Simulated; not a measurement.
The calculation used DFT PBE, scalar-relativistic, plane waves, PAW. Settings: cutoff 420 eV, Γ-centred meshes spaced at most about 0.3 Å⁻¹, and about 0.25 Å⁻¹ or finer for metals (2π included), Gaussian smearing. No spin polarisation.

Temperature and zero-point effects are left out.

Two relaxed structures of Ga2P:

A.

Space group P6_3/mmc (No. 194). a = 4.682 Å, b = 4.682 Å, c = 5.555 Å, α = 90.00°, β = 90.00°, γ = 120.00°
```json
{"atom": "Ga", "site": "2a", "symmetry": "-3m.", "x": "0.0000", "y": "0.0000", "z": "0.5000"}
{"atom": "Ga", "site": "2d", "symmetry": "-6m2", "x": "0.6667", "y": "0.3333", "z": "0.2500"}
{"atom": "P", "site": "2c", "symmetry": "-6m2", "x": "0.6667", "y": "0.3333", "z": "0.7500"}
```

B.

Space group Fm-3m (No. 225). a = 6.291 Å, b = 6.291 Å, c = 6.291 Å, α = 90.00°, β = 90.00°, γ = 90.00°
```
atom  site  symmetry       x       y       z
  Ga    8c      -43m  0.2500  0.7500  0.7500
   P    4a      m-3m  0.0000  0.0000  0.0000
```

**Question.** Which is lower in energy, and by how much?

**Answer.** A is lower, by 31 meV/atom. A has the Ni2In type, space group P6_3/mmc (No. 194), 17.6 Å³/atom and no gap on its mesh; B has the anti-fluorite type, space group Fm-3m (No. 225), 20.8 Å³/atom and no gap. Counting P atoms around Ga (those within 1.25 times the shortest such distance or 1.15 times the sum of covalent radii; the shortest distance is added where it is long for a bond; a slash parts the counts of unlike sites), A has Ga 5 from 2.7 Å/6 from 3.0 Å and B has Ga 4 from 2.7 Å. The denser one is the lower, and pressure would at first widen the difference. Even the lower one lies +0.11 eV/atom against the reference forms of the elements (uncorrected), so neither is stable at this level. In A, around Ga on a site of symmetry -3m lie 2 Ga at 2.78 Å, 6 Ga at 3.04 Å and 6 P at 3.04 Å; around Ga on a site of symmetry -6m2 lie 5 P at 2.70–2.78 Å and 6 Ga at 3.04 Å; P is surrounded by 5 Ga at 2.70–2.78 Å and 6 Ga at 3.04 Å. In B, Ga is surrounded by 4 P at 2.72 Å and 6 Ga at 3.15 Å; P has 8 Ga at 2.72 Å. Both come from invented guesses. The lowest form computed isn't among them: it has space group P-4m2 (No. 115), 20.1 Å³/atom and lies 73 meV/atom below the best shown.

In Fm-3m an odd number of electrons in the primitive cell allows no gap without spin; a larger cell or a magnetic state could open one. Cells relaxed within their symmetry can be saddle points. Some types were kept out of the candidates beforehand, so the set may lack a known form.

Neither structure suits Ga2P electronically. Anti-fluorite is at its best when the valence electrons just fill the anion-derived octet states, as in Mg2Si. Ga2P has more electrons than that, and the surplus must enter Ga-derived, partly antibonding states, in keeping with the missing gap. The Ni2In type probably accommodates them somewhat better through its chains of Ga at 2.78 Å, against 3.15 Å for the closest Ga pairs in B, though even the shorter contact is long for a Ga–Ga bond. The Ga–P contacts are also stretched in both, so neither gains the strong directional bonding of tetrahedral GaP, which helps explain why A is unfavourable even against the elements.

Density alone doesn't set the order: the P-4m2 form is less dense than A yet lower in energy, so compression would initially favour A over it. That form, too, remains above the elements. The preference for A over B is thus a ranking of two unfavourable packings, and doesn't identify a ground state for this composition.
